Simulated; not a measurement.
**Is this CsTePt structure stable?**

The cell was found from a structure generator's guess, not taken from experiment.

Method: DFT PBE, scalar-relativistic, plane waves, PAW. Cutoff 420 eV, Γ-centred 12×12×8 mesh (3-atom cell), Gaussian smearing of 0.10 eV, no spin polarisation.

```yaml
crystal:
  lattice:
    - [4.53568, 0.00000, 0.00000]
    - [-2.26784, 3.92801, 0.00000]
    - [0.00000, 0.00000, 5.96279]
  atoms:
    - { symbol: Cs, position: [0.66667, 0.33333, 0.50000] }
    - { symbol: Te, position: [0.00000, 0.00000, 0.00000] }
    - { symbol: Pt, position: [0.33333, 0.66667, 0.00000] }
```

Formation energies are uncorrected and refer to the elements' standard structures at the same level.

Problem. These tests were run: energy against the elements; phonons on a 2×2×1 q mesh; elastic tensor. What do they show?

Solution.

```
                       test                         result
energy against the elements                  −0.56 eV/atom
  phonons on a 2×2×1 q mesh  no imaginary mode on the mesh
             elastic tensor        least eigenvalue 10 GPa
```

It fails none of these tests outright. Whether a mixture of other phases lies lower isn't tested here. Undecided within the accuracy: elastic tensor.

Spin–orbit coupling, which can matter for Pt and Te, is left out. The cell is a metal run without spin; a magnetic state may lie lower. The reference form of Te is held partly by dispersion forces, which this level lacks. The run for the phonons used a 12×12×8 k mesh and Fermi–Dirac smearing of 0.15 eV. The run for the elastic tensor used a 12×12×8 k mesh and Fermi–Dirac smearing of 0.15 eV.

Wall-clock times, where recorded: PBE single point (3 atoms), 2.4 s; PBE cell relaxation (3 atoms), 22 s; PBE phonon run, 5.2 min; PBE elastic-constant run (3 atoms), 8.9 min. They ran on one thread of AMD EPYC 9R45 (Zen 5). Launch command: `dft run input.yaml --threads 1 --pin off --max-ram 3072MiB --backend cpu --events-out ev --progress --plain --runs-dir out`. This isn't a like-for-like benchmark. The hosts were shared, and the program was a development build.
